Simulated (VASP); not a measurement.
# How strain moves the gap of TiO2 (Anatase), part 2 of 5

How do the gap and the pressure of TiO2 (Anatase) answer to a change of volume or shape? All runs use PBE. Left out of this account: 1 further run (self-consistent run: a reference on another mesh). The start is a cell from a database of measured crystal structures.

VASP 6.6.1; PBE; plane waves and PAW (Ti_sv, O).

So far, least gap on mesh and path (eV): step 2 (bands, cell as listed) 2.10.

**3. Bands, volume times 1.04**

The cell is expanded evenly, with fractional positions held.

The input, INCAR:

```
SYSTEM = TiO2
PREC = Accurate
ENCUT = 520
EDIFF = 1E-06
NELM = 100
ISMEAR = -1
SIGMA = 0.05
LREAL = .FALSE.
ALGO = Normal
GGA = PE
NBANDS = 40
LASPH = .TRUE.
LORBIT = 11
LWAVE = .FALSE.
LCHARG = .FALSE.
KPAR = 4
```

The input, POSCAR:

```
TiO2
1.0
   -3.8339978159      0.0000000000      0.0000000000
    0.0000000000      3.8339978159      0.0000000000
    1.9169989080     -1.9169989080     -4.8199032318
Ti O
2 4
Direct
    0.0000000000      0.0000000000      0.0000000000
    0.7500000000      0.2500000000      0.5000000000
    0.7919000000      0.7919000000      0.5838000000
    0.5419000000      0.0419000000      0.0838000000
    0.9581000000      0.4581000000      0.9162000000
    0.2081000000      0.2081000000      0.4162000000
```

The input, KPOINTS:

```
Automatic mesh
0
Gamma
7 7 7
0 0 0
```

The input, KPOINTS_OPT:

```
Line mode
16
Line-mode
Reciprocal
  0.00000000   0.00000000   0.00000000 GAMMA
 -0.50000000   0.50000000   0.00000000 X

 -0.50000000   0.50000000   0.00000000 X
 -0.42090717   0.57909283  -0.07909283 Y

 -0.42090717   0.57909283  -0.07909283 Y
  0.00000000   0.57909283  -0.28954641 S

  0.00000000   0.57909283  -0.28954641 S
  0.00000000   0.00000000   0.00000000 GAMMA

  0.00000000   0.00000000   0.00000000 GAMMA
  0.00000000   0.00000000   0.50000000 Z

  0.00000000   0.00000000   0.50000000 Z
  0.00000000   0.42090717   0.28954641 S1

  0.00000000   0.42090717   0.28954641 S1
  0.00000000   0.50000000   0.00000000 N

  0.00000000   0.50000000   0.00000000 N
 -0.50000000   0.50000000   0.25000000 P

 -0.50000000   0.50000000   0.25000000 P
 -0.42090717   0.42090717   0.50000000 Y1

 -0.42090717   0.42090717   0.50000000 Y1
  0.00000000   0.00000000   0.50000000 Z

 -0.50000000   0.50000000   0.00000000 X
 -0.50000000   0.50000000   0.25000000 P
```

PAW data sets: Ti_sv and O (PBE family, release 64).

Run with:

```sh
> mpirun -np 4 vasp_std
```

What it wrote:

```text
[... set-up lines as in an earlier step ...]
 entering main loop
       N       E                     dE             d eps       ncg     rms          rms(c)
DAV:   1     0.635284299387E+03    0.63528E+03   -0.23321E+04  3200   0.139E+03
DAV:   2     0.167503150896E+02   -0.61853E+03   -0.56138E+03  3336   0.435E+02
DAV:   3    -0.664916047532E+02   -0.83242E+02   -0.81387E+02  4176   0.159E+02
DAV:   4    -0.712505037798E+02   -0.47589E+01   -0.47365E+01  4760   0.344E+01
DAV:   5    -0.714147779857E+02   -0.16427E+00   -0.16426E+00  3912   0.478E+00    0.309E+01
DAV:   6    -0.547391950517E+02    0.16676E+02   -0.42041E+01  4168   0.720E+01    0.123E+01
DAV:   7    -0.541535373570E+02    0.58566E+00   -0.82808E+00  3792   0.284E+01    0.953E+00
DAV:   8    -0.541698274448E+02   -0.16290E-01   -0.50784E-01  3776   0.375E+00    0.868E+00
DAV:   9    -0.545241902099E+02   -0.35436E+00   -0.16408E+00  4656   0.155E+01    0.756E+00
DAV:  10    -0.539764433176E+02    0.54775E+00   -0.41987E-01  4144   0.664E+00    0.346E+00
DAV:  11    -0.538646703790E+02    0.11177E+00   -0.18640E-01  4344   0.318E+00    0.137E+00
DAV:  12    -0.538695314876E+02   -0.48611E-02   -0.28334E-02  3720   0.146E+00    0.983E-01
DAV:  13    -0.538583030427E+02    0.11228E-01   -0.76622E-03  4632   0.892E-01    0.428E-01
DAV:  14    -0.538567157491E+02    0.15873E-02   -0.35091E-03  4208   0.376E-01    0.155E-01
DAV:  15    -0.538565325746E+02    0.18317E-03   -0.52111E-04  4880   0.120E-01    0.444E-02
DAV:  16    -0.538565206408E+02    0.11934E-04   -0.59508E-05  4712   0.590E-02    0.263E-02
DAV:  17    -0.538565174436E+02    0.31972E-05   -0.13417E-05  3816   0.419E-02    0.939E-03
DAV:  18    -0.538565169060E+02    0.53761E-06   -0.59044E-07  2416   0.555E-03
   1 F= -.53856517E+02 E0= -.53856517E+02  d E =-.117087E-09
 Start KPOINTS_OPT (optional k-point list driver)
k-point batch [1-40\176]
       N       E                     dE             ncg
DAV:   1    -0.629204561966E+03   -0.57571E+05     3200
DAV:   2    -0.234401007676E+05   -0.22811E+05     3328
DAV:   3    -0.263805254854E+05   -0.29404E+04     4288
DAV:   4    -0.265892978515E+05   -0.20877E+03     4776
DAV:   5    -0.265959885472E+05   -0.66907E+01     3872
DAV:   6    -0.265960812937E+05   -0.92746E-01     4192
DAV:   7    -0.265960832307E+05   -0.19371E-02     3912
DAV:   8    -0.265960832635E+05   -0.32829E-04     3672
DAV:   9    -0.265960832638E+05   -0.27879E-06     2328
[...]
k-point batch [161-176\176]
       N       E                     dE             ncg
DAV:   1     0.334402018156E+05   -0.28952E+05     1280
DAV:   2     0.242257836250E+05   -0.92144E+04     1320
DAV:   3     0.230453435777E+05   -0.11804E+04     1720
DAV:   4     0.229568920477E+05   -0.88452E+02     1872
DAV:   5     0.229540186025E+05   -0.28734E+01     1600
DAV:   6     0.229539895541E+05   -0.29048E-01     1696
DAV:   7     0.229539889309E+05   -0.62318E-03     1584
DAV:   8     0.229539889182E+05   -0.12680E-04     1304
DAV:   9     0.229539889180E+05   -0.18992E-06      984
```

The job ended after 2.5 min (4 MPI ranks of AMD EPYC 7R43, shared host; peak memory 1 GiB; 10 min of CPU time).

Parts of OUTCAR (step 3):

```text
  LATTYP: Found a body centered tetragonal cell.
 ALAT       =     3.8339978159
 C/A-ratio  =     2.5142962846

 Found     40 irreducible k-points:

   dimension x,y,z NGX =    30 NGY =   30 NGZ =   42
   dimension x,y,z NGXF=    60 NGYF=   60 NGZF=   84

   ENCUT  =  520.0 eV  38.22 Ry    6.18 a.u.   7.13  7.13 10.28*2*pi/ulx,y,z

   NELECT =      48.0000    total number of electrons

 E-fermi :   4.1212

 k-point     1 :       0.0000    0.0000    0.0000
  band No.  band energies     occupation
    ...
     20       2.2656      2.00000
     21       2.2656      2.00000
     22       2.2870      2.00000
     23       2.6157      2.00000
     24       2.6157      2.00000
     25       5.0694      0.00000
     26       5.7526      0.00000
     27       6.8180      0.00000
     28       6.8180      0.00000
     29       6.8546      0.00000
    ...

 k-point     2 :       0.1429    0.0000    0.0000
  band No.  band energies     occupation
    ...
     20       1.8549      2.00000
     21       2.1481      2.00000
     22       2.2999      2.00000
     23       2.3548      2.00000
     24       2.6192      2.00000
     25       5.4834      0.00000
     26       5.8285      0.00000
     27       6.3827      0.00000
     28       6.5784      0.00000
     29       6.7691      0.00000
    ...

  Total       -1.2432230     -1.2432230     -0.8736533      0.0000000     -0.0000000      0.0000000
  in kB      -28.1136719    -28.1136719    -19.7563930      0.0000000     -0.0000000      0.0000000
  external PRESSURE =     -25.3279123 kB  Pullay stress =       0.0000000 kB

  energy-cutoff  :      520.00
  volume of cell :       70.85
      direct lattice vectors                 reciprocal lattice vectors
    -3.833997816  0.000000000  0.000000000    -0.260824353  0.000000000 -0.103736522
     0.000000000  3.833997816  0.000000000     0.000000000  0.260824353 -0.103736522
     1.916998908 -1.916998908 -4.819903232     0.000000000  0.000000000 -0.207473045

 POSITION                                       TOTAL-FORCE (eV/Angst)
 -----------------------------------------------------------------------------------
      0.00000      0.00000      0.00000         0.000000     -0.000000      0.000000
     -1.91700     -0.00000     -2.40995        -0.000000     -0.000000      0.000000
     -1.91700      1.91700     -2.81386         0.000000     -0.000000     -0.100993
     -1.91700     -0.00000     -0.40391         0.000000     -0.000000     -0.100993
     -1.91700     -0.00000     -4.41600        -0.000000      0.000000      0.100993
      0.00000     -0.00000     -2.00604        -0.000000      0.000000      0.100993
 -----------------------------------------------------------------------------------
    total drift:                                0.000000      0.000000     -0.000000

  FREE ENERGIE OF THE ION-ELECTRON SYSTEM (eV)
  ---------------------------------------------------
  free  energy   TOTEN  =       -53.8565169060 eV

  energy  without entropy=      -53.8565169059  energy(sigma->0) =      -53.85651691

 total charge
# of ion       s       p       d       tot
------------------------------------------
    1        2.215   6.275   1.706  10.195
    2        2.215   6.275   1.706  10.195
    3        1.570   3.485   0.000   5.056
    4        1.570   3.485   0.000   5.056
    5        1.570   3.485   0.000   5.056
    6        1.570   3.485   0.000   5.056
--------------------------------------------------
tot         10.710  26.491   3.412  40.613

[... 3 parts as in an earlier step ...]

[... 7 further parts left out ...]
```

This step gave:

```
SCF cycles                        : 18
free energy (TOTEN)               : -53.8565 eV
Fermi energy                      : 4.121 eV
pressure                          : -2.533 GPa
least gap on mesh and path        : 2.007 eV
least direct gap on mesh and path : 2.347 eV
valence top at k                  : -0.4333, 0.4333, 0
```

Electronic bands along the path, in eV, zero at the valence-band top; v1 is the highest filled band, c1 the lowest empty one:

```csv
point,v4,v3,v2,v1,c1,c2,c3,c4
Γ,-0.80,-0.78,-0.45,-0.45,2.01,2.69,3.76,3.76
0.47 of the way,-1.78,-0.99,-0.60,-0.25,2.80,2.93,3.29,3.47
X,-2.00,-2.00,-0.05,-0.05,3.15,3.15,3.60,3.60
0.47 of the way,-1.96,-1.96,-0.06,-0.06,3.14,3.14,3.58,3.58
Y,-1.85,-1.85,-0.09,-0.09,3.12,3.12,3.54,3.54
0.47 of the way,-1.90,-1.08,-0.46,-0.35,2.98,3.00,3.40,3.52
S,-1.17,-0.92,-0.87,-0.86,3.04,3.28,3.37,3.40
0.53 of the way,-1.34,-0.87,-0.86,-0.53,2.92,3.06,3.12,3.42
Γ,-0.80,-0.78,-0.45,-0.45,2.01,2.69,3.76,3.76
0.47 of the way,-1.05,-1.05,-0.26,-0.26,2.09,2.60,3.61,3.61
Z,-1.27,-1.27,-0.14,-0.14,2.34,2.34,3.55,3.55
0.53 of the way,-1.29,-0.68,-0.62,-0.61,2.61,3.09,3.18,3.32
S1,-1.17,-0.92,-0.87,-0.86,3.04,3.28,3.37,3.40
0.53 of the way,-1.50,-0.91,-0.89,-0.73,3.07,3.31,3.37,3.44
N,-1.88,-0.90,-0.89,-0.64,3.06,3.35,3.36,3.45
0.47 of the way,-1.85,-0.97,-0.59,-0.36,2.95,3.07,3.46,3.50
P,-1.56,-1.56,-0.23,-0.23,3.36,3.36,3.40,3.40
0.47 of the way,-1.82,-1.62,-0.18,-0.12,3.20,3.24,3.49,3.54
Y1,-1.85,-1.85,-0.09,-0.09,3.12,3.12,3.54,3.54
0.47 of the way,-1.12,-1.12,-0.48,-0.48,2.89,2.89,3.33,3.33
Z,-1.27,-1.27,-0.14,-0.14,2.34,2.34,3.55,3.55
jump to X,-2.00,-2.00,-0.05,-0.05,3.15,3.15,3.60,3.60
0.53 of the way,-1.74,-1.74,-0.14,-0.14,3.23,3.23,3.53,3.53
P,-1.56,-1.56,-0.23,-0.23,3.36,3.36,3.40,3.40
```

Of the projections kept (Ti, O), the largest for each band there; the rest of the weight can lie on other orbitals:

```csv
point,v4,v3,v2,v1,c1,c2,c3,c4
Γ,O 0.80,O 0.86,O 1.00,O 1.00,Ti 1.00,Ti 1.00,Ti 0.85,Ti 0.85
X,O 0.75,O 0.75,O 0.96,O 0.96,Ti 0.96,Ti 0.96,Ti 0.82,Ti 0.82
Y,O 0.76,O 0.76,O 0.96,O 0.96,Ti 0.95,Ti 0.95,Ti 0.83,Ti 0.83
S,O 0.91,O 0.90,O 0.85,O 0.96,Ti 0.90,Ti 0.97,Ti 0.86,Ti 0.94
Γ,O 0.80,O 0.86,O 1.00,O 1.00,Ti 1.00,Ti 1.00,Ti 0.85,Ti 0.85
Z,O 0.85,O 0.85,O 0.97,O 0.97,Ti 1.00,Ti 1.00,Ti 0.96,Ti 0.96
```

Force by atom:

```csv
atom,x (eV/Å),y (eV/Å),z (eV/Å),size
Ti1,0.000,0.000,0.000,0.000
Ti2,0.000,0.000,0.000,0.000
O3,0.000,0.000,-0.101,0.101
O4,0.000,0.000,-0.101,0.101
O5,0.000,0.000,0.101,0.101
O6,0.000,0.000,0.101,0.101
```

The gap is 2.01 eV, indirect. That is -0.09 eV from the cell as listed. The pressure is -2.53 GPa.

(Continued in part 3 of 5.)

[Lines on the potential files, build, host, timing and source positions are cut from VASP's logs without a mark.]

[Logs are printed without paths, hosts, clocks, repeated set-up lines and the standing remarks that a program may print on its own settings, such as how far it seeks lower states.]

[Hosts, paths, dates, database ids (printed as entryN), source tags and the programs' standing remarks are cut or masked in the printed files.]

[A measured line is paired with the nearest computed mode of its activity, which favours agreement.]

[In band tables of VASP the shares of atoms and orbitals are scaled to a sum of 1 inside the atoms' spheres.]
